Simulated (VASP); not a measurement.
Write the native input for VASP 6.6.1 that does the following.

```
Task                   : work function
Functional             : PBE
Dispersion             : D3(BJ)
Potentials or basis    : VASP PAW PBE potentials, release 64 (Ba_sv, O)
Cutoff                 : 520 eV
k mesh                 : 7 × 5 × 1
Occupations            : gaussian, width 0.03 eV
Spin                   : no spin polarisation
Dipole correction      : yes
Further INCAR settings : ALGO = Fast; EDIFF = 1e-07
```

The structure of BaO lies in POSCAR:

```
BaO                                     
1.0
    3.9379907700      0.0000000000      0.0000000000
    0.0000000000      5.5691600000      0.0000000000
    0.0000000000      0.0000000000     27.7829647700
  Ba              O             
     8     8
Direct
     0.0000000000000000    0.0000000000000000    0.2520766847727045
     0.5000000000000000    0.5000000000000000    0.3199893611482387
     0.0000000000000000    0.0000000000000000    0.3935451213382276
     0.5000000000000000    0.5000000000000000    0.4644495405060405
     0.0000000000000000    0.0000000000000000    0.5355504594939525
     0.5000000000000000    0.5000000000000000    0.6064548786617726
     0.0000000000000000    0.0000000000000000    0.6800106388517612
     0.5000000000000000    0.5000000000000000    0.7479233152272954
     0.0000000000000000    0.5000000000000000    0.2622506323135714
     0.5000000000000000    0.0000000000000000    0.3111968394140921
     0.0000000000000000    0.5000000000000000    0.4006725956577609
     0.5000000000000000    0.0000000000000000    0.4578073643020147
     0.0000000000000000    0.5000000000000000    0.5421926356979782
     0.5000000000000000    0.0000000000000000    0.5993274043422393
     0.0000000000000000    0.5000000000000000    0.6888031605859081
     0.5000000000000000    0.0000000000000000    0.7377493676864282
```

The cell was built by a generator and needn't be a form met in nature.

These files were run (other wordings do the same):

INCAR

```
PREC = Accurate
ENCUT = 520
EDIFF = 1E-7
ISMEAR = 0
SIGMA = 0.03
LREAL = F
LASPH = T
NELM = 100
ALGO = Fast
ISIF = 2
LWAVE = F
LCHARG = T
LDIPOL = T
IDIPOL = 3
DIPOL = 0.5 0.5 0.500
GGA = PE
IVDW = 12
LVHAR = T
LVACPOTAV = T
KPAR = 4
```

KPOINTS

```
Automatic mesh
0
Gamma
  7 5 1
```

Potentials or basis: VASP PAW PBE potentials, release 64 (Ba_sv, O).

Run with:

```sh
$ cat potpaw_PBE.64/Ba_sv/POTCAR potpaw_PBE.64/O/POTCAR > POTCAR
$ mpirun -np 4 vasp_std > vasp.out
```

It gave:

- Largest force: 0.009 eV/Å
- Band gap on the k mesh: 1.57 eV, indirect (least direct gap 1.71 eV)
- Dispersion energy per atom: -0.183 eV
- Ionisation potential of the upper face: 2.70 eV

Caveat: spin-orbit coupling is left out, which moves the levels of the heavy elements.

Wall time 5 min on 4 MPI ranks on AMD EPYC 9R45 (Zen 5), on a shared host, peak memory 0.84 GiB a rank.
